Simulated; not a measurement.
**What a trial cell of LiZn relaxes into**

The calculation used DFT r2SCAN, scalar-relativistic, plane waves, PAW. Cutoff 500 eV, Γ-centred k mesh, Gaussian smearing, no spin polarisation in the final step.

The start puts LiZn on the zinc blende structure type (F-43m, No. 216), with Li in place of Zn, Zn in place of S, at a guessed volume.

```xyz
2
Lattice="0.0000 2.5160 2.5160 2.5160 0.0000 2.5160 2.5160 2.5160 0.0000" Properties=species:S:1:pos:R:3 pbc="T T T"
Li    0.0000    0.0000    0.0000
Zn    3.7740    3.7740    3.7740
```

Cell and atoms relax at zero pressure; the relaxation can't lower the symmetry of the start. After a coarse first stage the cell is made exact in the group found at 0.06 Å.

Formation energies are uncorrected and refer to the elements' standard structures at the same level.

Which crystal results?

It keeps F-43m (No. 216). The result still has the zinc blende structure. Conventional cell: a = 5.843 Å. Li has 4 Zn at 2.53 Å; Zn has 4 Li at 2.53 Å.

```xyz
2
Lattice="0.0000 2.9215 2.9215 2.9215 0.0000 2.9215 2.9215 2.9215 0.0000" Properties=species:S:1:pos:R:3 pbc="T T T"
Li    0.0000    0.0000    0.0000
Zn    4.3822    4.3822    4.3822
```

What are its volume, energy, density and gap?

The volume per atom is 24.93 Å³, the density is 2.41 g/cm³ and the energy over the elements is 0.59 eV/atom. The gap on the 16×16×16 mesh is 0 eV (a metal).

The final run used a 16×16×16 mesh on its 2-atom cell and 0.10 eV smearing. For metals, differences of a few meV/atom aren't resolved. Symmetry constrained the relaxation, so the result can be a saddle point. The steps took about 110 core-seconds in all.

Cost: 3 runs of about 1.9 core-minutes in all, on Arm Neoverse V2 (shared hosts).